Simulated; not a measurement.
Level of theory: DFT PBE, scalar-relativistic, plane waves, PAW. All cells share a 420 eV cutoff and Γ-centred k meshes spaced at most about 0.3 Å⁻¹ (about 0.25 or finer for metals, 2π included). No spin polarisation.

All energies are static (0 K, no zero-point motion).

Compare these two cells of BiO3, each relaxed at this level.

A. Space group P4/mmm (No. 123), tetragonal, a = 3.644 Å, c = 4.308 Å. Bi has 2 O at 2.15 Å and 8 O at 2.68 Å; O on a site of symmetry 4mm is surrounded by 1 O at 1.50 Å and 4 Bi at 2.68 Å; O on a site of symmetry 4/mmm has 2 Bi at 2.15 Å.

B. Space group Pm-3n (No. 223), cubic, a = 4.431 Å. Bi is surrounded by 12 O at 2.48 Å; around O lie 2 O at 2.22 Å, 4 Bi at 2.48 Å and 8 O at 2.71 Å.

Task: Which would you expect to be lower, and how large is the difference?

Result: B is lower, by 23 meV/atom. A has space group P4/mmm (No. 123), 14.3 Å³/atom and no gap on its mesh; B has space group Pm-3n (No. 223), 10.9 Å³/atom and no gap. Counting O atoms around Bi (those within 1.25 times the shortest such distance or 1.15 times the sum of covalent radii; a plus sign parts nearer from farther groups), A has Bi 2+8 and B has Bi 12. A holds O–O pairs (shortest 1.50 Å, as in peroxide); in B the shortest O–O distance is 2.22 Å. The denser one is the lower, and pressure would at first widen the difference. Both come from invented guesses. The lowest form computed isn't among them: it has the ReO3 type, space group Pm-3m (No. 221), 18.5 Å³/atom and lies 83 meV/atom below the best shown.

For metals, differences of a few meV/atom aren't resolved. These runs have no spin–orbit coupling, which can matter for Bi. In P4/mmm an odd number of electrons in the primitive cell allows no gap without spin; a larger cell or a magnetic state could open one. A magnetic state wasn't ruled out in cells without spin, among them P4/mmm. Cells relaxed within their symmetry can be saddle points. Some candidate types were left out of the draw beforehand, so a known form may be missing.
